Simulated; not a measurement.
All numbers below come from DFT PBE, scalar-relativistic, plane waves, PAW. Several structures of Sn3PN were relaxed, and the powder pattern of one of them was computed from 10° to 70° in 2θ (λ = 1.5406 Å; lines under 1 % are left out).

Cu Kα1 powder pattern (kinematic, no thermal factors).
2θ (°) (relative intensity): 18.50 (22), 26.28 (10), 32.33 (100), 37.50 (57), 42.12 (11), 46.37 (5), 54.08 (38), 57.65 (5), 61.09 (2), 64.42 (40), 67.66 (13)

Problem. Which structure gives it?
A. Space group Pm-3m (No. 221), cubic, a = 4.793 Å. Around Sn lie 2 N at 2.40 Å, 4 P at 3.39 Å and 8 Sn at 3.39 Å; around P lie 12 Sn at 3.39 Å; N has 6 Sn at 2.40 Å.
B. Space group Amm2 (No. 38), orthorhombic, a = 3.204 Å, b = 7.614 Å, c = 8.954 Å. Around Sn on a site of symmetry m lie 2 N at 2.38 Å and 2 P at 2.90–3.05 Å; P is surrounded by 4 Sn at 2.90–3.05 Å and 2 P at 3.20 Å; N is surrounded by 1 Sn at 2.15 Å and 4 Sn at 2.38 Å; 1 more site not described.
C. Space group I-4m2 (No. 119), tetragonal, a = 3.589 Å, c = 17.368 Å. Sn on a site of symmetry 2mm has 1 Sn at 2.83 Å, 4 N at 2.90 Å, 2 P at 3.43 Å and 6 Sn at 3.43–3.59 Å; around P lie 4 Sn at 2.54 Å and 4 Sn at 3.43 Å; N is surrounded by 8 Sn at 2.90 Å and 4 N at 3.59 Å; 1 more site not described.
D. Space group P4mm (No. 99), tetragonal, a = 4.646 Å, c = 6.025 Å. Sn on a site of symmetry 4mm is surrounded by 1 P at 2.56 Å; around P lie 1 Sn at 2.56 Å and 4 Sn at 2.73 Å; around N lie 4 Sn at 2.34 Å; 1 more site not described.

Solution. A. Its strongest line, at 2θ = 32.33°, has d = λ/(2 sin θ) = 2.767 Å and is the (1 1 1) reflection of the conventional Pm-3m cell with a = 4.793 Å. The others have their strongest lines at 30.8° (B); 25.3° (C); 31.0° (D).

The cells needn't be stable.
